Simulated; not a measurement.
**5 guesses for SiSn₂ and where they end**

Computed with DFT PBE, scalar-relativistic, plane waves, PAW. All cells share a 420 eV cutoff and Γ-centred k meshes spaced at most about 0.3 Å⁻¹ (about 0.25 or finer for metals, 2π included). No spin polarisation in the final relaxations.

Each guess was relaxed in cell and atoms at zero pressure, within the symmetry of its start. All energies are static (0 K, no zero-point motion). Coordination counts Si atoms around Sn (those within 1.25 times the shortest such distance or 1.15 times the sum of covalent radii; a plus sign parts nearer from farther groups; the shortest distance is added where it is long for a bond; a slash parts the counts of unlike sites). For orderings, «n of Z unlike» gives the unlike atoms among the Z nearest shared sites at the start, averaged over those sites.

```csv
guess,made from,start group,V start (Å³/atom),end group,V end (Å³/atom),coordination at the end,gap on mesh (eV),E over the lowest end (meV/atom)
1,"Si/Sn on hcp sites, 4.0 of 12 unlike",P6_3/mmc,23.8,P6_3/mmc (2H molybdenite),26.6,Sn 3,0,122
2,"Si/Sn on hcp sites, 4.0 of 12 unlike",P6_3/mmc,23.8,?,?,?,?,?
3,"Si/Sn on diamond sites, 2.7 of 4 unlike",P-3m1,23.8,P-3m1,30.8,Sn 1/3,0,27
4,"Si/Sn on diamond sites, 2.0 of 4 unlike",P-3m1,23.8,P-3m1,30.7,Sn 3/3+3 from 4.5 Å,0,0
5,"Si/Sn on hcp sites, 4.0 of 12 unlike",P-6m2,23.8,P-6m2,23.9,Sn 3 from 3.0 Å/6 from 3.1 Å/2+12 from 5.3 Å,0,261
```

Guess 2 as it starts:

Space group P6_3/mmc (No. 194). a = 3.235 Å, b = 3.235 Å, c = 15.741 Å, α = 90.00°, β = 90.00°, γ = 120.00°
| atom | site | symmetry | x | y | z |
| --- | --- | --- | --- | --- | --- |
| Si | 2c | -6m2 | 0.6667 | 0.3333 | 0.7500 |
| Sn | 4f | 3m. | 0.6667 | 0.3333 | 0.0833 |

Task: Predict the end of this guess and its energy over the lowest end.

Result: It ends in the 2H molybdenite type, space group P6_3/mmc (No. 194), with a = 3.270 Å, c = 15.551 Å, 24.0 Å³/atom and no gap. It lies 251 meV/atom over the lowest end, above guess 1 and below guess 5. Counting Si atoms around Sn, this end has Sn 3 from 3.0 Å and the lowest (guess 4) has Sn 3/3+3 from 4.5 Å.

```
Si Sn
1.0
     3.26953    0.00000    0.00000
    -1.63477    2.83150    0.00000
     0.00000    0.00000   15.55121
Si Sn
2 4
Direct
  0.66667 0.33333 0.75000
  0.33333 0.66667 0.25000
  0.66667 0.33333 0.09682
  0.66667 0.33333 0.40318
  0.33333 0.66667 0.90318
  0.33333 0.66667 0.59682
```

Formation energies are uncorrected and refer to the elements' standard structures at the same level. The references include grey tin.

Task: Is the lowest end bound against the elements?

Result: No: its formation energy is +0.11 eV/atom. It can't be a ground state, since the elements alone are lower.

For metals, differences of a few meV/atom aren't resolved. No dispersion correction is applied, so the spacing and binding between layers, chains or molecules are poorly described (P6_3/mmc at 26.6 Å³/atom, P6_3/mmc at 24.0 Å³/atom), and this can change margins and order among such cells. The zero gap of P-3m1 at 30.7 Å³/atom, P-3m1 at 30.8 Å³/atom may come from the functional, which often closes small gaps, or the cell may be a true semimetal. Cells relaxed within their symmetry can be saddle points. A lower structure may well exist outside this small set. Some types were kept out of the candidates beforehand, so the set may lack a known form.

Cost: 5 of the runs behind this (PBE cell relaxation; inputs of 6 atoms) needed 1.7 to 6.7 min of wall time each (median 2.3 min), on one thread of Intel Xeon at 2.7 GHz. Launch command: `dft run input.yaml --threads 1 --pin off --max-ram 2560MiB --backend cpu --events-out ev --progress --plain --runs-dir out`. The hosts were shared, and the program was a development build.
